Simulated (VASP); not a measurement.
# CdO (Pm-3m) in VASP: notebook

One crystal, CdO, is run at these levels: PBE; tasks: relaxation of cell and atoms.

Everything below comes from runs of VASP 6.6.1. Logs are shortened: lines on timing, memory, paths and dates and some standing lists are left out, and cuts for length are marked.

## Step 1: Starting point

It takes space group Pm-3m (No. 221, cubic). The conventional cell has a = 2.743 Å, b = 2.743 Å, c = 2.743 Å, α = 90.00°, β = 90.00°, γ = 90.00°. Cd (site symmetry m-3m) has 8 O at 2.38 Å as nearest neighbours. O (site symmetry m-3m) is surrounded by 8 Cd at 2.38 Å.

The cell was built by a generator and needn't be a form met in nature.

## Step 2: Relaxation of cell and atoms, PBE, target pressure 45 GPa, at which the enthalpy is minimised

File INCAR:

```
PREC = Accurate
ENCUT = 520
EDIFF = 1E-7
ISMEAR = 0
SIGMA = 0.1
LREAL = False
LASPH = True
NELM = 60
ALGO = Fast
ISIF = 3
LWAVE = False
LCHARG = False
GGA = PE
IBRION = 2
NSW = 80
EDIFFG = -0.002
PSTRESS = 450.0
```

File KPOINTS:

```
Automatic mesh
0
Gamma
  20 20 20
```

File POSCAR:

```
CdO                                     
1.0
    2.7425664932      0.0000000000     -0.0000000000
    0.0000000000      2.7425664932     -0.0000000000
    0.0000000000      0.0000000000      2.7425664932
  Cd              O             
     1     1
Direct
     0.0000000000000000    0.0000000000000000    0.0000000000000000
     0.5000000000000000    0.5000000000000000    0.5000000000000000
```

Potentials or basis: VASP PAW PBE potentials, release 64 (Cd, O).

Started as:

```console
cat potpaw_PBE.64/Cd/POTCAR potpaw_PBE.64/O/POTCAR > POTCAR
mpirun -np 1 vasp_std > vasp.out
```

OUTCAR:

```text
PREC = Accurate
   ENCUT = 520
   EDIFF = 1E-7
   ISMEAR = 0
   LREAL = False
   LASPH = True
   NELM = 60
   ISIF = 3
   GGA = PE
   IBRION = 2
   NSW = 80
   EDIFFG = -0.002
   PSTRESS = 450.0

 ion  position               nearest neighbor table
   1  0.000  0.000  0.000-   2 2.38   2 2.38   2 2.38   2 2.38   2 2.38   2 2.38   2 2.38   2 2.38

   2  0.500  0.500  0.500-   1 2.38   1 2.38   1 2.38   1 2.38   1 2.38   1 2.38   1 2.38   1 2.38

  LATTYP: Found a simple cubic cell.
 ALAT       =     2.7425664932

  Lattice vectors:

 A1 = (   2.7425664932,   0.0000000000,   0.0000000000)
 A2 = (   0.0000000000,   2.7425664932,   0.0000000000)
 A3 = (   0.0000000000,   0.0000000000,   2.7425664932)

Analysis of symmetry for initial positions (statically):
=====================================================================
 Subroutine PRICEL returns:
 Original cell was already a primitive cell.

 Routine SETGRP: Setting up the symmetry group for a
 simple cubic supercell.

 Subroutine GETGRP returns: Found 48 space group operations
 (whereof 48 operations were pure point group operations)
 out of a pool of 48 trial point group operations.

The static configuration has the point symmetry O_h .

Analysis of symmetry for dynamics (positions and initial velocities):
=====================================================================
 Subroutine PRICEL returns:
 Original cell was already a primitive cell.

 Routine SETGRP: Setting up the symmetry group for a
 simple cubic supercell.

 Subroutine GETGRP returns: Found 48 space group operations
 (whereof 48 operations were pure point group operations)
 out of a pool of 48 trial point group operations.

The dynamic configuration has the point symmetry O_h .

 Subroutine INISYM returns: Found 48 space group operations
 (whereof 48 operations are pure point group operations),
 and found     1 'primitive' translations

----------------------------------------------------------------------------------------

                                     Primitive cell

  volume of cell :      20.6287

  direct lattice vectors                    reciprocal lattice vectors
     2.742566493  0.000000000  0.000000000     0.364621971  0.000000000  0.000000000
     0.000000000  2.742566493  0.000000000     0.000000000  0.364621971  0.000000000
     0.000000000  0.000000000  2.742566493     0.000000000  0.000000000  0.364621971

  length of vectors
     2.742566493  2.742566493  2.742566493     0.364621971  0.364621971  0.364621971

  position of ions in fractional coordinates (direct lattice)
     0.000000000  0.000000000  0.000000000
     0.500000000  0.500000000  0.500000000

  ion indices of the primitive-cell ions
   primitive index   ion index
                 1           1
                 2           2

----------------------------------------------------------------------------------------

 KPOINTS: Automatic mesh

Automatic generation of k-mesh.
 Grid dimensions read from file:
 generate k-points for:   20   20   20

 Generating k-lattice:

  Cartesian coordinates                     Fractional coordinates (reciprocal lattice)
     0.018231099  0.000000000  0.000000000     0.050000000  0.000000000  0.000000000
     0.000000000  0.018231099  0.000000000     0.000000000  0.050000000  0.000000000
     0.000000000  0.000000000  0.018231099     0.000000000  0.000000000  0.050000000

  Length of vectors
     0.018231099  0.018231099  0.018231099

  Shift w.r.t. Gamma in fractional coordinates (k-lattice)
     0.000000000  0.000000000  0.000000000

 Subroutine IBZKPT returns following result:
 ===========================================

 Found    286 irreducible k-points:

 Following reciprocal coordinates:
            Coordinates               Weight
  0.000000  0.000000  0.000000      1.000000
  0.050000  0.000000  0.000000      6.000000
  0.100000  0.000000  0.000000      6.000000
  0.150000  0.000000  0.000000      6.000000
  0.200000  0.000000  0.000000      6.000000
  0.250000  0.000000  0.000000      6.000000
[... 16 lines left out ...]
  0.150000  0.100000  0.000000     24.000000
  0.200000  0.100000  0.000000     24.000000
 [... further k-points ...]
   k-points           NKPTS =    286   k-points in BZ     NKDIM =    286   number of bands    NBANDS=     13
   number of dos      NEDOS =    301   number of ions     NIONS =      2
   total plane-waves  NPLWV =   8000
   dimension x,y,z NGX =    20 NGY =   20 NGZ =   20
   dimension x,y,z NGXF=    40 NGYF=   40 NGZF=   40
   ions per type =               1   1
   NGX,Y,Z   is equivalent  to a cutoff of  12.12, 12.12, 12.12 a.u.
   NGXF,Y,Z  is equivalent  to a cutoff of  24.25, 24.25, 24.25 a.u.
 SYSTEM =  unknown system
   PREC   = accura    normal or accurate (medium, high low for compatibility)
   ISTART =      0    job   : 0-new  1-cont  2-samecut
   ICHARG =      2    charge: 1-file 2-atom 10-const
   ISPIN  =      1    spin polarized calculation?
   LNONCOLLINEAR =      F non collinear calculations
   LSORBIT =      F    spin-orbit coupling
   LASPH  =      T    aspherical Exc in radial PAW
   ENCUT  =  520.0 eV  38.22 Ry    6.18 a.u.   5.10  5.10  5.10*2*pi/ulx,y,z
   NELM   =     60;   NELMIN=  2; NELMDL= -5     # of ELM steps
   EDIFF  = 0.1E-06   stopping-criterion for ELM
   LREAL  =      F    real-space projection
   EDIFFG = -.2E-02   stopping-criterion for IOM
   NSW    =     80    number of steps for IOM
   IBRION =      2    ionic relax: 0-MD 1-quasi-New 2-CG
   NFREE  =      1    steps in history (QN), initial steepest desc. (CG)
   ISIF   =      3    stress and relaxation
   ISYM   =      2    0-nonsym 1-usesym 2-fastsym
   POTIM  = 0.5000    time-step for ionic-motion
   TEBEG  =    0.0;   TEEND  =   0.0 temperature during run
   PSTRESS=  450.0 pullay stress
   NELECT =      18.0000    total number of electrons
   NUPDOWN=      -1.0000    fix difference up-down
   EMIN   =  10.00;   EMAX   =-10.00  energy-range for DOS
   EFERMI =   0.00;   METHOD = LEGACY
   ISMEAR =     0;   SIGMA  =   0.10  broadening in eV -4-tet -1-fermi 0-gaus
   EFERMI_NEDOS =   21; number of points for ismear=-14 and -15
   IALGO  =     68    algorithm
   IMIX   =      4    mixing-type and parameters
     AMIX     =   0.40;   BMIX     =  1.00
     AMIX_MAG =   1.60;   BMIX_MAG =  1.00
  volume/ion in A,a.u.               =      10.31        69.60
  Fermi-wavevector in a.u.,A,eV,Ry     =   1.564378  2.956247 33.297266  2.447280
  Thomas-Fermi vector in A             =   2.667011
   LORBIT       =      0    0 simple, 1 ext, 2 COOP (PROOUT), +10 PAW based schemes
   GGA     = PE    functional components
   LHFCALC =     F    Hartree Fock is set to
   AEXX    =    0.0000 exact exchange contribution
   IVDW    =     0    specifies the selected vdW correction
   LEPSILON=     F    determine dielectric tensor
   LRPA    =     F    only Hartree local field effects (RPA)
 conjugate gradient relaxation of ions
 non-spin polarized calculation
 RMM-DIIS sequential band-by-band and
 Gauss-broadening in eV      SIGMA  =   0.10
  energy-cutoff  :      520.00
  volume of cell :       20.63
 maximum number of plane-waves:       587
   NGX = 11   NGY = 11   NGZ = 11

--------------------------------------- Ionic step        1  -------------------------------------------

 number of electron      17.9999991 magnetization

 Free energy of the ion-electron system (eV)
  ---------------------------------------------------
  ext. energy  EPLUGINS =         0.00000000
  ---------------------------------------------------
  free energy    TOTEN  =        -6.38287499 eV

  energy without entropy =       -6.38230731  energy(sigma->0) =       -6.38259115

------------------------ aborting loop because EDIFF is reached ----------------------------------------

  FORCE on cell =-STRESS in cart. coord.  units (eV):
  Direction    XX          YY          ZZ          XY          YZ          ZX
  --------------------------------------------------------------------------------------
  -------------------------------------------------------------------------------------
  Total        5.8132608      5.8132608      5.8132608     -0.0000000      0.0000000     -0.0000000
  in kB      451.5011827    451.5011827    451.5011827     -0.0000000      0.0000000     -0.0000000
  external PRESSURE =       1.5011827 kB  Pullay stress =     450.0000000 kB

 VOLUME and BASIS-vectors are now :
 -----------------------------------------------------------------------------
  energy-cutoff  :      520.00
  volume of cell :       20.63
      direct lattice vectors                 reciprocal lattice vectors
     2.742566493  0.000000000  0.000000000     0.364621971  0.000000000  0.000000000
     0.000000000  2.742566493  0.000000000     0.000000000  0.364621971  0.000000000
     0.000000000  0.000000000  2.742566493     0.000000000  0.000000000  0.364621971
[... 46 lines left out ...]
  FREE ENERGIE OF THE ION-ELECTRON SYSTEM (eV)
  ---------------------------------------------------
  free  energy   TOTEN  =        -6.3909674508 eV

  energy  without entropy=       -6.3903976311  energy(sigma->0) =       -6.39068254

  enthalpy is  TOTEN    =        -0.5889273756 eV   P V=        5.8020400753

--------------------------------------- Ionic step        3  -------------------------------------------

 number of electron      17.9999991 magnetization

 Free energy of the ion-electron system (eV)
  ---------------------------------------------------
  ext. energy  EPLUGINS =         0.00000000
  ---------------------------------------------------
  free energy    TOTEN  =        -6.38541211 eV

  energy without entropy =       -6.38484374  energy(sigma->0) =       -6.38512792

 E-fermi :   4.3874     XC(G=0): -13.1941

 val. band max:        4.3502352496   @ k =   0.5000   0.0000   0.0000
 cond. band min:       4.6014455171   @ k =   0.0500   0.0500   0.0500
 fundamental gap:      0.2512102674
 Fermi energy:         4.3873749766

 k-point     1 :       0.0000    0.0000    0.0000
  band No.  band energies     occupation
      1     -14.3229      2.00000
      2      -4.6412      2.00000
      3      -4.6412      2.00000
      4      -2.3030      2.00000
      5      -2.3030      2.00000
      6      -2.3030      2.00000
      7       2.7801      2.00000
      8       2.7801      2.00000
      9       2.7801      2.00000
     10       3.5232      2.00000
     11      19.7168      0.00000
     12      19.7168      0.00000
     13      22.8192      0.00000

 k-point     2 :       0.0500    0.0000    0.0000
  band No.  band energies     occupation
      1     -14.2973      2.00000
      2      -4.6354      2.00000
      3      -4.6176      2.00000
      4      -2.3374      2.00000
      5      -2.3374      2.00000
      6      -2.3011      2.00000
      7       2.3068      2.00000
      8       2.8237      2.00000
      9       2.8237      2.00000
     10       3.9949      2.00000
     11      19.4673      0.00000
[... 339 lines left out ...]
 k-point    24 :       0.2000    0.1000    0.0000
  band No.  band energies     occupation
      1     -13.8694      2.00000
      2      -4.5029      2.00000
      3      -4.3095      2.00000
      4      -2.8622      2.00000
      5      -2.7411      2.00000
      6      -2.3640      2.00000
      7       0.4777      2.00000
      8       2.7296      2.00000
      9       3.4469      2.00000
     10       6.6834      0.00000
     11      16.9890      0.00000
     12      19.0030      0.00000
     13      21.7564      0.00000

 [... further k-points ...]

------------------------ aborting loop because EDIFF is reached ----------------------------------------

  FORCE on cell =-STRESS in cart. coord.  units (eV):
  Direction    XX          YY          ZZ          XY          YZ          ZX
  --------------------------------------------------------------------------------------
  -------------------------------------------------------------------------------------
  Total        5.7975239      5.7975239      5.7975239      0.0000000     -0.0000000      0.0000000
  in kB      450.0821629    450.0821629    450.0821629      0.0000000     -0.0000000      0.0000000
  external PRESSURE =       0.0821629 kB  Pullay stress =     450.0000000 kB

 VOLUME and BASIS-vectors are now :
 -----------------------------------------------------------------------------
  energy-cutoff  :      520.00
  volume of cell :       20.64
      direct lattice vectors                 reciprocal lattice vectors
     2.742966116  0.000000000 -0.000000000     0.364568849  0.000000000  0.000000000
    -0.000000000  2.742966116  0.000000000    -0.000000000  0.364568849 -0.000000000
    -0.000000000  0.000000000  2.742966116     0.000000000  0.000000000  0.364568849

 POSITION                                       TOTAL-FORCE (eV/Angst)
 -----------------------------------------------------------------------------------
      0.00000      0.00000      0.00000         0.000000     -0.000000      0.000000
      1.37148      1.37148      1.37148        -0.000000      0.000000      0.000000
 -----------------------------------------------------------------------------------
    total drift:                               -0.000000      0.000000      0.000000

  FREE ENERGIE OF THE ION-ELECTRON SYSTEM (eV)
  ---------------------------------------------------
  free  energy   TOTEN  =        -6.3854121058 eV

  energy  without entropy=       -6.3848437394  energy(sigma->0) =       -6.38512792

  enthalpy is  TOTEN    =        -0.5889465505 eV   P V=        5.7964655553

 reached required accuracy - stopping structural energy minimisation
```

It took 1.8 min on 1 thread of Intel Xeon Platinum 8259CL at 2.50GHz (Skylake/Cascade Lake), shared host; peak memory 0.2 GiB.

Results:

- Free energy: -6.3854 eV
- Relaxed volume: 10.32 Å³/atom
- Relaxed cell: a = 2.743 Å, b = 2.743 Å, c = 2.743 Å, α = 90.00°, β = 90.00°, γ = 90.00°
- Space group after relaxing (to 0.05 Å): Pm-3m (No. 221)
- Energy change on relaxing (the enthalpy is what falls): -1.3 meV/atom
- Ionic steps: 3
- Pressure after relaxing: 45.0 GPa
- Band gap on the k mesh: none (metal or under the smearing width)

The path:
| step | energy change (eV) | largest force (eV/Å) | pressure (GPa) | volume (Å³) |
| --- | --- | --- | --- | --- |
| 1 | 0.0000 | 0.0000 | 45.15 | 20.63 |
| 2 | -0.0081 | 0.0000 | 44.69 | 20.66 |
| 3 | -0.0025 | 0.0000 | 45.01 | 20.64 |

Final structure:
```
CELL_PARAMETERS angstrom
2.74297 0.00000 0.00000
0.00000 2.74297 0.00000
0.00000 0.00000 2.74297
ATOMIC_POSITIONS crystal
Cd 0.00000 0.00000 0.00000
O 0.50000 0.50000 0.50000
```

Caveat: the cell is relaxed towards a set pressure, so the enthalpy falls and the energy may rise.

## Step 3: Relaxation of cell and atoms, PBE, target pressure 112.5 GPa, at which the enthalpy is minimised

This run uses another cell than the first one, of 9.54 Å³/atom, 0.925 times its volume.

INCAR, as its differences from that of step 2:

```diff
@@ -16,2 +16,2 @@
 EDIFFG = -0.002
-PSTRESS = 450.0
+PSTRESS = 1125.0
```

KPOINTS is that of step 2.

File POSCAR:

```
CdO                                     
1.0
    2.6721809341      0.0000000000      0.0000000000
    0.0000000000      2.6721809341      0.0000000000
    0.0000000000      0.0000000000      2.6721809341
  Cd              O             
     1     1
Direct
     0.0000000000000000    0.0000000000000000    0.0000000000000000
     0.5000000000000000    0.5000000000000000    0.5000000000000000
```

Potentials or basis: VASP PAW PBE potentials, release 64 (Cd, O).

Started as:

```console
cat potpaw_PBE.64/Cd/POTCAR potpaw_PBE.64/O/POTCAR > POTCAR
mpirun -np 1 vasp_std > vasp.out
```

Run time: 4.1 min. Hardware: 1 thread of Intel Xeon Platinum 8259CL at 2.50GHz (Skylake/Cascade Lake), shared host; peak memory 0.2 GiB.

It converged, with:

- Free energy: -5.0326 eV
- Relaxed volume: 8.87 Å³/atom
- Relaxed cell: a = 2.608 Å, b = 2.608 Å, c = 2.608 Å, α = 90.00°, β = 90.00°, γ = 90.00°
- Space group after relaxing (to 0.05 Å): Pm-3m (No. 221)
- Energy change on relaxing (the enthalpy is what falls): +388.7 meV/atom
- Ionic steps: 5
- Pressure after relaxing: 112.5 GPa
- Band gap on the k mesh: none (metal or under the smearing width)

Step by step:
```
step  energy change (eV)  largest force (eV/Å)  pressure (GPa)  volume (Å³)
   1              0.0000                0.0000           75.02        19.08
   2              6.4968                0.0000          379.96        13.56
   3              0.6796                0.0000          107.85        17.88
   4              0.7519                0.0000          111.29        17.77
   5              0.7774                0.0000          112.50        17.74
```

Final structure:
```
Cd O
1.0
     2.60788    0.00000    0.00000
     0.00000    2.60788    0.00000
     0.00000    0.00000    2.60788
Cd O
1 1
Cartesian
  0.0000 0.0000 0.0000
  1.3039 1.3039 1.3039
```

Levels at points of the mesh, in eV from the Fermi level:
```tsv
k point	band 5	band 6	band 7	band 8	band 9	band 10	band 11	band 12	band 13
(0.00, 0.00, 0.00)	-6.91	-6.91	-2.28	-2.28	-2.28	-0.12	16.21	16.21	20.58
(0.50, 0.00, 0.00)	-8.56	-6.80	-4.83	-0.12	-0.12	5.86	8.24	14.86	17.46
(0.50, 0.50, 0.00)	-7.27	-6.29	-6.29	-6.11	-1.21	4.98	11.36	11.36	17.52
(0.50, 0.50, 0.50)	-6.05	-6.05	-0.78	-0.78	-0.78	6.12	6.12	6.12	14.47
```

Caveat: the cell is relaxed towards a set pressure, so the enthalpy falls and the energy may rise.
